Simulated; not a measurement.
The calculation used an electronic-structure code, DFT PBE, scalar-relativistic, plane waves, PAW. Settings: cutoff 420 eV, Γ-centred meshes spaced at most about 0.3 Å⁻¹, and about 0.25 Å⁻¹ or finer for metals (2π included), Gaussian smearing. No spin polarisation.

Temperature and zero-point effects are left out.

Problem. Order these relaxed structures of AlBSb3P2 by energy, lowest first, with the energy over the lowest of them.
1.

```xyz
7
Lattice="3.3952 0.0000 0.0000 0.0000 3.4402 0.0000 0.0000 0.0000 13.5281" Properties=species:S:1:pos:R:3 pbc="T T T"
Al    0.0000    0.0000    0.2057
B     1.6976    1.7201    2.8796
Sb    0.0000    0.0000    5.9014
Sb    1.6976    1.7201    8.2942
Sb    0.0000    1.7201   11.6169
P     0.0000    1.7201    3.9737
P     1.6976    0.0000    1.7875
```

2.

```xyz
7
Lattice="3.3392 0.0000 0.0000 0.0000 1.7226 13.6029 0.0000 -1.7226 13.6029" Properties=species:S:1:pos:R:3 pbc="T T T"
Al    1.6696    0.0000    3.1611
B     0.0000    0.0000   19.4537
Sb    1.6696    0.0000    8.8644
Sb    1.6696    0.0000   25.2069
Sb    1.6696    0.0000   14.6385
P     1.6696    0.0000   20.5496
P     0.0000    0.0000    4.7625
```

3.

```xyz
7
Lattice="3.2856 0.0000 0.0000 -1.6428 2.8454 0.0000 0.0000 0.0000 16.9359" Properties=species:S:1:pos:R:3 pbc="T T T"
Al    0.0000    1.8969    1.3867
B     0.0000    0.0000    7.5799
Sb    1.6428    0.9485   11.6105
Sb    0.0000    1.8969   14.4692
Sb    1.6428    0.9485    3.6713
P     0.0000    0.0000   16.8546
P     0.0000    1.8969    7.5816
```

4.

```xyz
7
Lattice="3.3595 0.0000 0.0000 -1.6797 2.9094 0.0000 0.0000 0.0000 15.2023" Properties=species:S:1:pos:R:3 pbc="T T T"
Al    0.0000    0.0000    0.8615
B     0.0000    1.9396    3.9042
Sb    1.6797    0.9698    7.5582
Sb    0.0000    1.9396   13.7590
Sb    0.0000    0.0000   10.8901
P     0.0000    1.9396    5.8866
P     0.0000    0.0000    3.2946
```

Solution. 2 (0 meV/atom), 1 (35 meV/atom), 3 (110 meV/atom), 4 (146 meV/atom). Forms: cell 2 Amm2; cell 1 Pmm2; cell 3 P3m1; cell 4 P3m1. Counting Al, B or Sb atoms around P (for each partner element, those within 1.25 times its shortest distance or 1.15 times the sum of covalent radii, where it is the nearest in units of that sum or under 1.3; a plus sign parts groups by distance over the sum of covalent radii; a slash parts the counts of unlike sites): cell 2 has P 4; cell 1 has P 4; cell 3 has P 3/3+3; cell 4 has P 4. Origin: cell 1, cell 3 and cell 4, invented; cell 2, invented, then shaken at random and relaxed again. Even the lowest of the cells shown lies +0.05 eV/atom against the elements.

Weakly bound directions are ill-defined at this level, which has no dispersion term (Pmm2, P3m1 at 22.6 Å³/atom, P3m1 at 21.2 Å³/atom), and this can change margins and order among such cells. Spin–orbit coupling, which can matter for Sb, is left out. In Amm2, Pmm2, P3m1 at 22.6 Å³/atom, P3m1 at 21.2 Å³/atom an odd number of electrons in the primitive cell allows no gap without spin; a larger cell or a magnetic state could open one. Cells relaxed within their symmetry can be saddle points. Some types were kept out of the candidates beforehand, so the set may lack a known form.
